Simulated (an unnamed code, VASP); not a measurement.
## GaSb in VASP and in the unnamed code

```xyz
4
Lattice="4.2691 0.0000 0.0000 0.0000 6.0374 0.0000 0.0000 0.0000 4.2868" Properties=species:S:1:pos:R:3 pbc="T T T"
Ga    0.0000    0.0000    0.0000
Ga    2.1345    3.0187    2.1434
Sb    0.0000    1.5094    2.1434
Sb    2.1345    4.5281    0.0000
```

The cell was built by a generator and isn't the measured one.

Alike in both runs: task single point; functional LDA; k mesh 4 × 4 × 4; occupations gaussian, width 0.1 eV; no spin polarisation.

```csv
,VASP,unnamed code
version,VASP 6.6.1,unnamed code
potentials or method,"VASP PAW LDA potentials, release 64 (Ga_d, Sb)","scalar-relativistic, plane waves, PAW"
plane-wave cutoff (eV),520,420
valence electrons in the cell,36,56
```

The unnamed code gave:

```
gap on the k mesh at the Fermi level (eV)       : 0.07
least direct gap on the mesh (eV)               : 0.07
pressure (GPa)                                  : 0.3
largest component of the traceless stress (GPa) : 0.67
rms of the force components (eV/Å)              : 0.018
```

**Question.** What did VASP give for the same quantities?

**Answer.** gap on the k mesh at the Fermi level (eV): 0.12; least direct gap on the mesh (eV): 0.12; pressure (GPa): 0.4; largest component of the traceless stress (GPa): 0.66; rms of the force components (eV/Å): 0.019.

Atom by atom the forces differ by 0.000 eV/Å (rms over components). The two sets of potentials don't hold the same shells in valence.

Caveats: spin-orbit coupling is left out, which moves the levels of the heavy elements. A k mesh can miss the band edges.

Time and hardware:

|  | VASP | unnamed code |
| --- | --- | --- |
| wall time | not given | 3.8 s |
| run on | 1 core | 4 threads |
| processor | Intel Xeon Platinum 8488C (Sapphire Rapids) | AMD EPYC (Zen 3) |
| launch command | `mpirun -np 1 vasp_std > vasp.out` | `dft run input.yaml --threads 4 --pin off --max-ram 8192MiB --backend cpu --events-out ev --progress --plain --runs-dir out` |

Each run was timed once on a host shared with other jobs, which can slow it. A time includes anything else that the run computed. The unnamed code was a development build.
